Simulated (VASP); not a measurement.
**CdTe in VASP 6.6.1, single-point calculation**

INCAR

```
LASPH = .TRUE.
ISPIN = 2
GGA = PE
LCHARG = .FALSE.
SIGMA = 0.2
NELM = 96
MAGMOM = 3 -3
PREC = Accurate
IBRION = -1
ISIF = 2
LREAL = .FALSE.
EDIFF = 1E-7
NBANDS = 16
NSW = 0
LWAVE = .FALSE.
ISMEAR = 1
ENCUT = 250
```

KPOINTS

```
KPOINTS created by Atomic Simulation Environment
0
Gamma
6 6 6
0 0 0
```

POSCAR

```
Cd Te
 1.0000000000000000
     0.1588537305000000    3.3076106420000002    3.3076106420000002
     3.3076106420000002    0.1588537305000000    3.3076106420000002
     3.3076106420000002    3.3076106420000002    0.1588537305000000
 Cd  Te
   1   1
Cartesian
  0.0337938445438481  0.0337938445438481  0.0337938445438481
  1.6597249090811528  1.6597249090811528  1.6597249090811528
```

The recommended PBE PAW datasets give the neutral cell 18 valence electrons.

Command

```
mpirun -np 1 vasp_std
```

OSZICAR

```
N       E                     dE             d eps       ncg     rms          rms(c)
DAV:   1     0.588792264170E+02    0.58879E+02   -0.57491E+03  2184   0.538E+02
DAV:   2    -0.130262947513E+01   -0.60182E+02   -0.58301E+02  2560   0.163E+02
DAV:   3    -0.279113726188E+01   -0.14885E+01   -0.14873E+01  2480   0.264E+01
DAV:   4    -0.280644429902E+01   -0.15307E-01   -0.15307E-01  3096   0.225E+00
DAV:   5    -0.280657455838E+01   -0.13026E-03   -0.13026E-03  2504   0.146E-01    0.160E+01
DAV:   6    -0.455499674685E+01   -0.17484E+01   -0.13226E+00  2328   0.122E+01    0.675E+00
DAV:   7    -0.470498060599E+01   -0.14998E+00   -0.40822E-01  2368   0.506E+00    0.320E+00
DAV:   8    -0.470126269832E+01    0.37179E-02   -0.21116E-02  2640   0.864E-01    0.172E+00
DAV:   9    -0.470124762646E+01    0.15072E-04   -0.52342E-03  2384   0.521E-01    0.443E-01
DAV:  10    -0.470187885486E+01   -0.63123E-03   -0.16116E-03  2320   0.277E-01    0.163E-01
DAV:  11    -0.470199117543E+01   -0.11232E-03   -0.11735E-04  2504   0.649E-02    0.666E-02
DAV:  12    -0.470204570017E+01   -0.54525E-04   -0.44454E-05  2392   0.394E-02    0.222E-02
DAV:  13    -0.470206340480E+01   -0.17705E-04   -0.13082E-05  2480   0.213E-02    0.120E-02
DAV:  14    -0.470206950319E+01   -0.60984E-05   -0.50719E-06  2416   0.120E-02    0.583E-03
DAV:  15    -0.470207109962E+01   -0.15964E-05   -0.16200E-06  2432   0.607E-03    0.208E-03
DAV:  16    -0.470207130378E+01   -0.20416E-06   -0.23003E-07  2584   0.263E-03    0.109E-03
DAV:  17    -0.470207135236E+01   -0.48573E-07   -0.49182E-08  1992   0.117E-03
   1 F= -.47020714E+01 E0= -.47022819E+01  d E =0.631567E-03  mag=     0.0000
```

Standard output (part)

```
POSCAR found type information on POSCAR CdTe
 POSCAR found :  2 types and       2 ions
 LDA part: xc-table for (Slater+PW92), standard interpolation
 POSCAR, INCAR and KPOINTS ok, starting setup
 WAVECAR not read
 entering main loop
```

It converged. Results: pressure -0.7 GPa; magnetic moment of the cell 0.00 μB.

These settings aren't sound, so the numbers aren't properties of the crystal.

On sound settings PBE gives a gap of 0.59 eV on its mesh and a pressure of 3.2 GPa for the intended cell.

The run took about 22 s on one core of a shared host (Intel Xeon Platinum 8488C) and held 0.16 GiB at most.
